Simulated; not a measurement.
The cell is TlF built on the CsCl prototype; cell and atoms were relaxed with r2SCAN. The symmetry is Pm-3m (No. 221, cubic); conventional cell a = 3.360 Å, 18.97 Å³ an atom. Tl has 8 F at 2.91 Å; F has 8 Tl at 2.91 Å.

```
Tl F
1.0
     3.36008    0.00000    0.00000
     0.00000    3.36008    0.00000
     0.00000    0.00000    3.36008
Tl F
1 1
Direct
  0.00000 0.00000 0.00000
  0.50000 0.50000 0.50000
```

5 runs of the program on this cell differ in the functional (and in the settings that go with it). Levels are in eV from each run's valence top; v1 is the last filled band, c1 the first empty one.

Run A, mean stress +1.7 GPa (compression positive):

| point | v5 | v3 | v1 | c1 | c2 | c3 |
| --- | --- | --- | --- | --- | --- | --- |
| Γ | -11.19 | -3.62 | -3.62 | 11.26 | 11.26 | 11.26 |
| X | -11.18 | -3.26 | -1.06 | 2.42 | 11.57 | 11.57 |
| M | -11.00 | -4.74 | -2.60 | 5.50 | 5.50 | 11.91 |
| R | -10.98 | -3.77 | 0.00 | 4.78 | 4.78 | 4.78 |

Run B, mean stress -4.4 GPa (compression positive):

| point | v5 | v3 | v1 | c1 | c2 | c3 |
| --- | --- | --- | --- | --- | --- | --- |
| Γ | -9.20 | -2.23 | -2.23 | 9.57 | 9.57 | 9.57 |
| X | -9.19 | -1.88 | -0.29 | 1.34 | 9.92 | 9.92 |
| M | -9.02 | -3.40 | -1.94 | 4.29 | 4.29 | 10.39 |
| R | -9.01 | -2.36 | 0.00 | 3.55 | 3.55 | 3.55 |

Run C, mean stress 0.0 GPa (compression positive):

| point | v5 | v3 | v1 | c1 | c2 | c3 |
| --- | --- | --- | --- | --- | --- | --- |
| Γ | -10.49 | -3.00 | -3.00 | 10.72 | 10.72 | 10.72 |
| X | -10.48 | -2.67 | -0.74 | 2.11 | 11.07 | 11.07 |
| M | -10.31 | -4.09 | -2.39 | 5.08 | 5.08 | 11.60 |
| R | -10.30 | -3.15 | 0.00 | 4.41 | 4.41 | 4.41 |

Run D, mean stress +2.6 GPa (compression positive):

| point | v5 | v3 | v1 | c1 | c2 | c3 |
| --- | --- | --- | --- | --- | --- | --- |
| Γ | -9.42 | -2.28 | -2.28 | 9.64 | 9.64 | 9.64 |
| X | -9.40 | -1.95 | -0.35 | 1.41 | 10.00 | 10.00 |
| M | -9.24 | -3.41 | -2.00 | 4.32 | 4.32 | 10.50 |
| R | -9.23 | -2.42 | 0.00 | 3.63 | 3.63 | 3.63 |

Run E, mean stress 0.0 GPa (compression positive):

| point | v5 | v3 | v1 | c1 | c2 | c3 |
| --- | --- | --- | --- | --- | --- | --- |
| Γ | -9.87 | -2.52 | -2.52 | 10.12 | 10.12 | 10.12 |
| X | -9.85 | -2.20 | -0.48 | 1.72 | 10.48 | 10.48 |
| M | -9.69 | -3.61 | -2.25 | 4.62 | 4.62 | 11.09 |
| R | -9.68 | -2.67 | 0.00 | 3.97 | 3.97 | 3.97 |

**Question.** Match the runs to LDA, PBE, r2SCAN, r2SCANh, PBE0.

**Answer.** A is PBE0, B is LDA, C is r2SCANh, D is PBE, E is r2SCAN. In order of the gap: LDA 1.34, PBE 1.41, r2SCAN 1.72, r2SCANh 2.11, PBE0 2.42 eV.

No spin polarisation and no zero-point or thermal motion; the cell was built from a prototype and may be hypothetical.

Spin-orbit coupling is left out; in compounds of Pb, Bi, Tl or Hg it can lower a gap by up to about 1 eV, split its edges or invert the bands.

The stress of a hybrid is loosely converged in these runs.

The meshes of the hybrids are coarse, so their gaps aren't converged to the digits shown.

Wall-clock times with 2 atoms in the input: PBE band structure, 2.7 s; LDA single point, 4.4 s; r2SCAN single point, 5.7 s; r2SCAN relaxation, 13 s; PBE relaxation, 46 s; r2SCANh single point, 2 min; PBE0 single point, 2.5 min. They ran on 2 threads of Intel Xeon at 2.5 GHz (Skylake/Cascade Lake). Launch command: `dft run input.yaml --threads 2 --pin off --max-ram 2211MiB --backend cpu --events-out ev --progress --plain --runs-dir out`. The times give a sense of scale, and aren't a controlled comparison. The hosts were shared, and the program was a development build.
